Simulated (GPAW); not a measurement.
# TaO2 (R-3m) in GPAW: a series of runs

The runs below take TaO2 through single point, with PBE.

Program: GPAW 26.7.0. These are calculated values, not measurements. Logs are shortened: lines on timing, memory, paths and dates and some standing lists are left out, and cuts for length are marked. The log counts tension as positive stress, the text compression.

## (1) The cell of the first run

It takes space group R-3m (No. 166, trigonal). Conventional cell: a = 3.097 Å, b = 3.097 Å, c = 14.035 Å, α = 90.00°, β = 90.00°, γ = 120.00°. Ta (site symmetry -3m) is surrounded by 6 O at 2.11 Å. O (site symmetry 3m) has 3 Ta at 2.11 Å as nearest neighbours.

The cell was built by a generator and needn't be a form met in nature.

## (2) Single point, PBE (strain = 0.02)

File run.py:

```python
from ase.dft.bandgap import bandgap
from ase.io import read, write
from ase.units import GPa
from gpaw import GPAW, PW

atoms = read('POSCAR')

calc = GPAW(mode=PW(800),
            xc='PBE',
            kpts={'size': (10, 10, 10), 'gamma': True},
            occupations={'name': 'fermi-dirac', 'width': 0.05},
            nbands=25,
            convergence={'density': 1e-05, 'energy': 1e-05},
            maxiter=150,
            txt='gpaw.txt')
atoms.calc = calc
energy = atoms.get_potential_energy()
forces = atoms.get_forces()
stress = atoms.get_stress()
calc.write('gs.gpw')
write('result.traj', atoms)
print(f'Energy: {energy:.6f} eV')
print('Forces (eV/A):')
print(forces.round(4))
print('Stress (GPa):', (stress / GPa).round(3))
print('Fermi level:', round(calc.get_fermi_level(), 4), 'eV')
print(f'Gap: {bandgap(calc)[0]:.4f} eV, direct: {bandgap(calc, direct=True)[0]:.4f} eV')
```

File POSCAR:

```
TaO2
1.0
    1.5483894765      0.8939630811      4.6784700000
   -1.5483894765      0.8939630811      4.6784700000
    0.0000000000     -1.7879261622      4.6784700000
Ta O
1 2
Direct
    0.5000000000      0.5000000000      0.5000000000
    0.7538900000      0.7538900000      0.7538900000
    0.2461100000      0.2461100000      0.2461100000
```

Potentials or basis: GPAW PAW data sets (gpaw-data 1.2.1), pw.

Run with:

```console
> OMP_NUM_THREADS=1 python run.py
```

gpaw.txt:

```text
__  _  _
 | _ |_)|_||  |
 |__||  | ||/\| - 26.7.0

Input parameters:
  mode=PW(ecut=800.0),
  convergence={'density': 1e-05, 'energy': 1e-05},
  kpts=MonkhorstPack(size=(10, 10, 10), gamma=True),
  maxiter=150,
  nbands=25,
  occupations=Occupations(name='fermi-dirac', width=0.05),
  xc=XC(name='PBE')

Diagonalizing LCAO Hamiltonian
Converting LCAO to pw mode

       O

       Ta

       O

Atoms  # Å, Bohr magnetons
|   | symbol |        x |         y |         z |    initial magnetic moments |
|---|--------|----------|-----------|-----------|-----------------------------|
| 0 |     Ta | 0.000000 |  0.000000 |  7.017705 | ( 0.0000,  0.0000,  0.0000) |
| 1 |      O | 0.000000 | -0.000000 | 10.581155 | ( 0.0000,  0.0000,  0.0000) |
| 2 |      O | 0.000000 |  0.000000 |  3.454255 | ( 0.0000,  0.0000,  0.0000) |

Unit cell  # Å
| periodic |         x |         y |        z |  lengths |    angles |
|----------|-----------|-----------|----------|----------|-----------|
|      yes |  1.548389 |  0.893963 | 4.678470 | 5.008469 | 36.016538 |
|      yes | -1.548389 |  0.893963 | 4.678470 | 5.008469 | 36.016538 |
|      yes |  0.000000 | -1.787926 | 4.678470 | 5.008469 | 36.016538 |

Number of symmetries: 12
Symmetry operations  # r_c * U_cc + t_c -> r_c
|    | kind |            matrix            |
|----|------|------------------------------|
|  0 |  E   |  1, 0, 0,  0, 1, 0,  0, 0, 1 |
|  1 |  σ   |  1, 0, 0,  0, 0, 1,  0, 1, 0 |
|  2 |  σ   |  0, 1, 0,  1, 0, 0,  0, 0, 1 |
|  3 |  C3  |  0, 1, 0,  0, 0, 1,  1, 0, 0 |
|  4 |  C3  |  0, 0, 1,  1, 0, 0,  0, 1, 0 |
|  5 |  σ   |  0, 0, 1,  0, 1, 0,  1, 0, 0 |
|  6 |  C2  |  0, 0,-1,  0,-1, 0, -1, 0, 0 |
|  7 |  S6  |  0, 0,-1, -1, 0, 0,  0,-1, 0 |
|  8 |  S6  |  0,-1, 0,  0, 0,-1, -1, 0, 0 |
|  9 |  C2  |  0,-1, 0, -1, 0, 0,  0, 0,-1 |
| 10 |  C2  | -1, 0, 0,  0, 0,-1,  0,-1, 0 |
| 11 |  i   | -1, 0, 0,  0,-1, 0,  0, 0,-1 |

BZ-sampling:
  Number of BZ points: 1000
  Number of IBZ points: 116

  Monkhorst-Pack size: [10, 10, 10]
  Monkhorst-Pack shift: [0.05, 0.05, 0.05]

K-points  # in reciprocal-cell coordinates
|     |                                coordinates |     weight |
|-----|--------------------------------------------|------------|
|   0 | (  0.00000000,   0.00000000,   0.00000000) | 0.00100000 |
|   1 | (  0.10000000,   0.00000000,  -0.10000000) | 0.00600000 |
|   2 | (  0.10000000,   0.00000000,   0.00000000) | 0.00600000 |
|   3 | (  0.10000000,   0.10000000,  -0.10000000) | 0.00600000 |
|   4 | (  0.10000000,   0.10000000,   0.00000000) | 0.00600000 |
|   5 | (  0.10000000,   0.10000000,   0.10000000) | 0.00200000 |
|   6 | (  0.20000000,  -0.10000000,  -0.10000000) | 0.00600000 |
|   7 | (  0.20000000,   0.00000000,  -0.20000000) | 0.00600000 |
|   8 | (  0.20000000,   0.00000000,  -0.10000000) | 0.01200000 |
|   9 | (  0.20000000,   0.00000000,   0.00000000) | 0.00600000 |
| ... |                                            |            |
| 115 | (  0.50000000,   0.50000000,   0.50000000) | 0.00100000 |

Plane wave coefficients: 2012
Cutoff: 800.0 eV

Spin-components: 1 (collinear spins)
Bands:           25
Projectors:      16
Spin-degeneracy: 2
Datatype:        complex128

Parallelization:
  kpt:    1
  domain: 1
  band:   1

Density:
  Valence electrons: 25.0
  Components: 1
  Grid points: [35 35 35]
  Charge: 0.0  # |e|

Potential:
  Grid points: [35 35 35]

species:
  Ta:
    name:    Tantalum
    Z:       73.0
    valence: 13
    core:    60
    charge:  0.0  # [|e|]
    compensation charges:
      type: gauss
      rc: 0.42  # [Å]
      lmax: 2
    cutoffs:
      filter: 2.36  # [Å]
      core: 3.45  # [Å]
    projectors
    | kind |    occ | energy [eV] | rcut [Å] |
    |------|--------|-------------|----------|
    |   5s |  2.000 |     -72.790 |    1.365 |
    |   6s |  2.000 |      -5.429 |    1.365 |
    |   5p |  6.000 |     -39.427 |    1.349 |
    |   6p |  0.000 |      -1.396 |    1.349 |
    |   5d |  3.000 |      -3.603 |    1.307 |
    |    d |        |      23.609 |    1.307 |

    Using partial waves for Ta as LCAO basis

  O:
    name:    Oxygen
    Z:       8.0
    valence: 6
    core:    2
    charge:  0.0  # [|e|]
    compensation charges:
      type: gauss
      rc: 0.21  # [Å]
      lmax: 2
    cutoffs:
      filter: 1.17  # [Å]
      core: 0.83  # [Å]
    projectors
    | kind |    occ | energy [eV] | rcut [Å] |
    |------|--------|-------------|----------|
    |   2s |  2.000 |     -23.961 |    0.688 |
    |   2p |  4.000 |      -9.029 |    0.598 |
    |    s |        |       3.251 |    0.688 |
    |    p |        |      18.182 |    0.598 |
    |    d |        |       0.000 |    0.619 |

    Using partial waves for O as LCAO basis

Reference energy: -428254.146003  # eV

eigensolver:
  PPCG
  Converge bands: occupied
  niter=2

density mixing:
  MSR1-Mixer
  Pratt-step length: 0.05
  Maximum mixing coefficient: 0.75
  Old densities: 10
  SVD Regularization: 0.005
  Good broyden scale: 1.0
  Trust region scale: 1.0
  Backstep threshold: 4.0
  History deletion threshold: 6.0
  Fourier metric: weight=20.0, sigma=0.015

occupation numbers:
  Fermi-Dirac:
    width: 0.0500  # eV

poisson solver:
  ecut: 6400.0  # eV

xc functional:
  name: PBE with 2 nearest neighbor stencil

convergence criteria:
- Maximum integral of absolute [dens]ity change: 1e-05 electrons / valence electron
- Maximum [total energy] change in last 3 cyles: 1e-05 eV / valence electron
- Maximum integral of absolute [eigenst]ate change: 4e-08 eV^2 / valence electron
maximum number of iterations: 150

SCF iterations
|iter     | |      energy | eigst |  dens |
|---------|-|-------------|-------|-------|
|iter:   1| |  -30.445416 | +0.12 |       |
|iter:   2| |  -29.371381 | -2.01 | -0.85 |
|iter:   3| |  -27.159096 | -1.17 | -0.91 |
|iter:   4| |  -27.131474 | -2.74 | -1.51 |
|iter:   5| |  -27.137209 | -3.12 | -1.72 |
|iter:   6| |  -27.135921 | -4.18 | -2.37 |
|iter:   7| |  -27.135943 | -5.42 | -3.13 |
|iter:   8| |  -27.135953c| -6.92 | -3.64 |
|iter:   9| |  -27.135953c| -7.73c| -4.18 |
|iter:  10| |  -27.135953c| -8.59c| -5.15c|

Converged in 10 steps
Energy contributions relative to reference atoms: (reference = -428254.146003)

Energy contributions:
  Kinetic:          18.559125
  Coulomb:         -24.069994
  Zero:              0.375841
  External:          0.000000
  Xc:              -21.989871
  Entropy:          -0.022106
  Spinorbit:         0.000000
  ----------------------------
  Free energy:     -27.147006
  Extrapolated:    -27.135953

dipole moment: (0.000000, 0.000000, -0.000006)  # |e|*Ang

Fermi level: 8.208
Eigenvalues  # (at kpt = [0.000, 0.000, 0.000])
| band index |      eig [eV] | occ [0-2] |
|------------|---------------|-----------|
|          0 |       -61.751 |     2.000 |
|        ... |               |           |
|          4 |       -12.831 |     2.000 |
|          5 |       -10.995 |     2.000 |
|          6 |         0.041 |     2.000 |
|          7 |         1.042 |     2.000 |
|          8 |         1.042 |     2.000 |
|          9 |         4.203 |     2.000 |
|         10 |         4.203 |     2.000 |
|         11 |         4.579 |     2.000 |
|         12 |         8.251 |     0.602 |
|         13 |         8.251 |     0.602 |
|         14 |         9.949 |     0.000 |
|         15 |        10.520 |     0.000 |
|         16 |        13.175 |     0.000 |
|         17 |        13.175 |     0.000 |
|         18 |        14.825 |     0.000 |
|         19 |        20.231 |     0.000 |
|        ... |               |           |
|         24 |        30.236 |     0.000 |

No gap
No difference between direct/indirect transitions

Forces  # eV/Ang
|        x |        y |        z |
|----------|----------|----------|
|  0.00000 | -0.00000 | -0.00000 |  # Ta   0
| -0.00000 | -0.00000 |  0.58564 |  # O    1
|  0.00000 |  0.00000 | -0.58564 |  # O    2

Stress tensor  # eV/Ang^3
|         x |         y |         z |
|-----------|-----------|-----------|
|  0.047096 |  0.000000 |  0.000000 |
| -0.000000 |  0.047096 | -0.000000 |
|  0.000000 | -0.000000 |  0.016488 |

# Writing to gs.gpw (mode='')
```

It took 5 min on 1 thread of Arm Neoverse V1, shared host; peak memory 0.33 GiB.

Results:

* Free energy: -27.1470 eV
* Pressure: -5.9 GPa
* Largest force: 0.586 eV/Å
* Band gap on the k mesh: none (metal or under the smearing width)

Forces on the atoms (eV/Å):
```
Ta   0.000  0.000  0.000
O    0.000  0.000  0.586
O    0.000  0.000 -0.586
```

Caveat: the density grid can change from cell to cell, which puts small steps into energies and stress; an odd number of electrons without spin polarisation forces a metal; a magnetic or distorted state may lie lower; the program warned that so skewed a cell can give wrong results.

## (3) Single point, PBE (strain = 0.01)

run.py is that of step 2.

File POSCAR:

```
TaO2
1.0
    1.5332091875      0.8851987371      4.6784700000
   -1.5332091875      0.8851987371      4.6784700000
    0.0000000000     -1.7703974743      4.6784700000
Ta O
1 2
Direct
    0.5000000000      0.5000000000      0.5000000000
    0.7538900000      0.7538900000      0.7538900000
    0.2461100000      0.2461100000      0.2461100000
```

Potentials or basis: GPAW PAW data sets (gpaw-data 1.2.1), pw.

Run with:

```console
> OMP_NUM_THREADS=1 python run.py
```

Wall time 5 min (1 thread of Arm Neoverse V1, shared host); peak memory 0.33 GiB.

Results (log left out):

```yaml
Free_energy: -27.1694 eV
Pressure: -1.3 GPa
Largest_force: 0.288 eV/Å
Band_gap_on_the_k_mesh: none (metal or under the smearing width)
```

Forces on the atoms (eV/Å):
```
Ta   0.000  0.000  0.000
O    0.000  0.000  0.288
O    0.000  0.000 -0.288
```

Stress tensor (GPa, compression positive):
```
-2.10  0.00  0.00
 0.00 -2.10  0.00
 0.00  0.00  0.42
```

Levels at points of the mesh, in eV from the Fermi level:
```csv
k point,band 10,band 11,band 12,band 13,band 14,band 15,band 16,band 17
"(0.00, 0.00, 0.00)",-4.04,-4.04,-3.70,0.07,0.07,1.80,2.41,5.10
"(0.50, 0.00, 0.00)",-5.86,-4.59,-4.56,-0.36,2.27,2.54,5.19,5.79
"(0.50, 0.50, 0.00)",-5.40,-4.78,-4.33,-0.95,2.30,2.54,5.41,5.89
"(0.50, 0.50, 0.50)",-5.30,-4.15,-4.15,0.12,0.12,1.34,4.21,5.06
```

Caveat: the density grid can change from cell to cell, which puts small steps into energies and stress; an odd number of electrons without spin polarisation forces a metal; a magnetic or distorted state may lie lower; the program warned that so skewed a cell can give wrong results.
